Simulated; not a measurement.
Method: DFT PBE, scalar-relativistic, plane waves, PAW. Cutoff 420 eV, Γ-centred meshes of about 0.25 Å⁻¹ or finer for metals and 0.3 Å⁻¹ for insulators (2π included), Gaussian smearing. These runs have no spin polarisation.

All energies are static (0 K, no zero-point motion).

Two forms of Sc₅S were relaxed alike.

A.

```
CELL_PARAMETERS angstrom
3.40800 0.00000 0.00000
-1.70400 2.95141 0.00000
0.00000 0.00000 13.77904
ATOMIC_POSITIONS crystal
Sc 0.66667 0.33333 0.88284
Sc 0.33333 0.66667 0.11716
Sc 0.33333 0.66667 0.68974
Sc 0.66667 0.33333 0.31026
Sc 0.00000 0.00000 0.50000
S 0.00000 0.00000 0.00000
```

B.

```
CELL_PARAMETERS angstrom
3.39635 0.00000 0.00000
-1.69817 2.94132 0.00000
0.00000 0.00000 13.76118
ATOMIC_POSITIONS crystal
Sc 0.33333 0.66667 0.87502
Sc 0.33333 0.66667 0.12498
Sc 0.00000 0.00000 0.31504
Sc 0.33333 0.66667 0.50000
Sc 0.00000 0.00000 0.68496
S 0.00000 0.00000 0.00000
```

Question: Which form is favoured at zero pressure, and by what margin per atom?

Answer: They are level within the accuracy (1 meV/atom apart, with A the lower in these runs). A has space group P-3m1 (No. 164), 23.1 Å³/atom and no gap on its mesh; B has space group P-6m2 (No. 187), 22.9 Å³/atom and no gap. In A, Sc on a site of symmetry 3m is surrounded by 3 S at 2.55 Å and 9 Sc at 3.31–3.41 Å; Sc on a second site of symmetry 3m is surrounded by 12 Sc at 3.27–3.41 Å; S has 6 Sc at 2.55 Å; 1 more site not described. In B, Sc on a site of symmetry 3m has 3 S at 2.61 Å and 10 Sc at 3.27–3.44 Å; Sc on a second site of symmetry 3m is surrounded by 12 Sc at 3.21–3.40 Å; S has 6 Sc at 2.61 Å; 1 more site not described. Both come from trial cells of a structure search.

For metals, differences of a few meV/atom aren't resolved. A magnetic state wasn't ruled out in cells without spin, among them P-6m2. Trial moments fell under 0.15 μB along the way in P-3m1; another start might hold them. With atoms moved at random, A and B came back.

Wall-clock times, where recorded: PBE single point (2 runs, 6 atoms), 21 to 27 s each on one thread; PBE cell relaxation (2 runs, 6 atoms), 76 to 80 s each on one thread; PBE phonon run, 19 min on 3 threads. They ran on Intel Xeon Platinum 8488C (Sapphire Rapids). Launch command of the longest: `dft run input.yaml --threads 3 --pin off --max-ram 7680MiB --backend cpu --events-out ev --progress --plain --runs-dir out`. Each time covers all that its run computed. The hosts were shared with other jobs. The program was a development build.
